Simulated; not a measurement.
Calculated field gradients at the nuclei for Bi12PbO20

The cell is a measured structure from the Crystallography Open Database (COD) whose atoms were relaxed with PBE, the cell held.

Space group I23 (No. 197); a = 10.2920 Å.

```
site  Wyckoff  site symmetry       x       y       z
  Bi      24f              1  0.1759  0.3212  0.0144
  Pb       2a            23.  0.0000  0.0000  0.0000
 O14       8c            .3.  0.1866  0.1866  0.1866
 O18      24f              1  0.1332  0.2469  0.4906
 O30       8c            .3.  0.3827  0.3827  0.3827
```

One atom of each set is listed; the run and its k-mesh use a cell of 33 atoms with edges of 8.91, 8.91, 8.91 Å.

The numbers come from a DFT calculation (r2SCAN, plane waves and PAW, scalar-relativistic, 500 eV cutoff, Γ-centred 3×3×3 k-points, Fermi–Dirac smearing 0.02 eV).

C_Q = eQV_zz/h, which is 24.18 MHz for Q = 1 b and V_zz = 10²¹ V/m²; η = (V_xx − V_yy)/V_zz.

²⁰⁹Bi: I = 9/2, Q = -516.0 mb; ¹⁷O: I = 5/2, Q = -25.58 mb. Quadrupole moments are those of Pyykkö's year-2017 table.

(1) Give the quadrupolar parameters of the distinct sites.

Results:

(1) 

```tsv
site	atoms	first shell	V_zz (10²¹ V/m²)	η	C_Q (MHz)
Bi	12	5 O at 2.10–2.57 Å	-54.9	0.21	685
Pb	1	4 O at 2.09 Å; also 4 O at 3.33 Å	0.00	–	–
O14	4	3 Bi at 2.25 Å; also 1 Pb at 3.33 Å	-6.24	0.00	3.86
O18	12	3 Bi at 2.10–2.57 Å; also 2 Bi at 3.15–3.28 Å	6.05	0.87	-3.74
O30	4	1 Pb at 2.09 Å; also 3 Bi at 2.57 Å	10.72	0.00	-6.63
```

An axis of threefold or higher order runs through O14 and O30, so V_zz lies along it and η is zero. Pb sits on a cubic site, where every gradient vanishes. At Bi V_zz points towards the open side of its shell (within 10°).

Pb has no stable isotope with a ground-state quadrupole moment in the table, so no C_Q is given.

The largest force is 0.5 eV/Å, so the atoms aren't at the calculated equilibrium and relaxing them would move these values. Spin–orbit coupling is left out, which by the program's warning shifts gradients at and beside Bi by some per cent, and by up to a factor of two. The database positions were far from equilibrium, so the relaxed structure may not be the compound's real one.

The run behind this (33 atoms in its input) needed 3 min (wall time) on one thread of Arm Neoverse V1, with a peak memory of 2.3 GiB. Command: `dft run input.yaml --threads 1 --pin off --max-ram 3072MiB --backend cpu --events-out ev --progress --plain --runs-dir out`. The host was shared, so the time is rough. The program was a development build.
